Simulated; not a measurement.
# Single run: Ta2Co

The command:

```bash
dft run input.yaml --threads 1 --pin off --max-ram 2560MiB --backend cpu --events-out ev --progress --plain --runs-dir out
```

input.yaml:

```yaml
crystal:
  lattice:
    - [0.0, 0.0, 4.950304]
    - [3.157953, -3.157953, 2.475152]
    - [3.157953, 3.157953, -2.475152]
  atoms:
    - { symbol: Ta, position: [0.658, 0.5, 0.816] }
    - { symbol: Ta, position: [0.158, 0.184, 0.5] }
    - { symbol: Ta, position: [0.342, 0.5, 0.184] }
    - { symbol: Ta, position: [0.842, 0.816, 0.5] }
    - { symbol: Co, position: [0.25, 0.0, 0.0] }
    - { symbol: Co, position: [0.75, 0.0, 0.0] }
  symmetry: { detect: false }
kpoints:
  mp_grid: { grid: [5, 5, 5], shift: [0, 0, 0] }
magnetization:
  spin_polarized: false
scf:
  occupations: { method: fermi_dirac }
hamiltonian:
  pseudopotentials: { kind: paw }
  xc: pbe
basis:
  ecutwfc: 420
output:
  forces: true
  stress: true
  eigenvalues: true
```

Origin of the cell: a known structure type with other elements, at an estimated volume, so it need not be a known compound.

The smearing width isn't typed, so it takes its default of 0.1 eV.

Output (shortened):

```
SCF iter   1: F=—  HF=-49982.694585 eV  Δρ=1.41e-2  dr2=2.08e-1
SCF iter   2: F=—  HF=-49982.684670 eV  Δρ=6.77e-3  dr2=6.37e-2
SCF iter   3: F=—  HF=-49982.679796 eV  Δρ=1.15e-3  dr2=2.82e-3
SCF iter   4: F=—  HF=-49982.679553 eV  Δρ=3.64e-4  dr2=9.25e-5
SCF iter   5: F=—  HF=-49982.679535 eV  Δρ=8.03e-5  dr2=4.91e-6
SCF iter   6: F=—  HF=-49982.679536 eV  Δρ=4.18e-5  dr2=1.48e-6
SCF iter   7: F=—  HF=-49982.679536 eV  Δρ=2.69e-5  dr2=5.48e-7
SCF iter   8: F=-49982.679536 eV  HF=-49982.679536 eV  Δρ=1.01e-5  dr2=8.68e-8
SCF 1 converged in 8 iterations: F = -49982.679536 eV  dr2 = 8.68e-8
SCF converged after 8 iterations
Free energy (F): -49982.679536 eV
Harris-Foulkes:  -49982.679536 eV  (|F-HF|=6.92e-8)
Internal energy: -49982.479676 eV  (E = F + TS)
E sigma→0 (E₀):  -49982.579606 eV
Entropy (-TS):   -0.199860 eV (-33.310 meV/atom)
Fermi energy:    17.715279 eV
--- Per-component energies (eV) ---
  E_band       = -995.744827
  E_kinetic    = 2365.334194
  E_local      = -9526.662067  (includes V_loc(G=0)·N_el)
  E_nonlocal   = 954.478463
  E_hartree    = 3928.976635
  E_xc         = -1190.340645
  E_vxc        = -1224.535195  (∫ρ·V_xc dr)
  E_paw        = -36611.380137  (= ΣΔE_a)
  E_vpaw       = -1422.284203  (= ΣTr[D̂ρ^β])
  E_aug_tail   = 0.000779  (compensation charges beyond the density's cutoff)
  E_ewald      = -9902.886898
  E_smearing   = -0.199860  (= −TS)
  Σ components = -49982.679536   (vs F -49982.679536, Δ=0.00e0)
--- Forces (eV/Å), atoms counted from 1 ---
  atom   1  Ta     0.352785     0.352785    -0.000000
  atom   2  Ta    -0.352785     0.352785     0.000000
  atom   3  Ta    -0.352785    -0.352785     0.000000
  atom   4  Ta     0.352785    -0.352785     0.000000
  atom   5  Co     0.000000    -0.000000     0.000000
  atom   6  Co     0.000000     0.000000    -0.000000
  max |Σ_I F_I| component: 5.05e-8 eV/Å
--- Stress (GPa, compression-positive) ---
      -12.922244       0.000001      -0.000000
        0.000001     -12.922243      -0.000000
        0.000000       0.000000      -6.743915
  P = ⅓ Tr σ = -10.8628 GPa (-108.628 kbar)
```

Caveats: no spin polarisation, so a magnetic state may lie lower; no spin-orbit coupling, though heavy elements are present; the k mesh is coarse if the cell is a metal.

It ran for 31 s on 1 thread of Arm Neoverse V1, with other jobs on the host, peak memory 0.49 GiB, from the program's own first density.
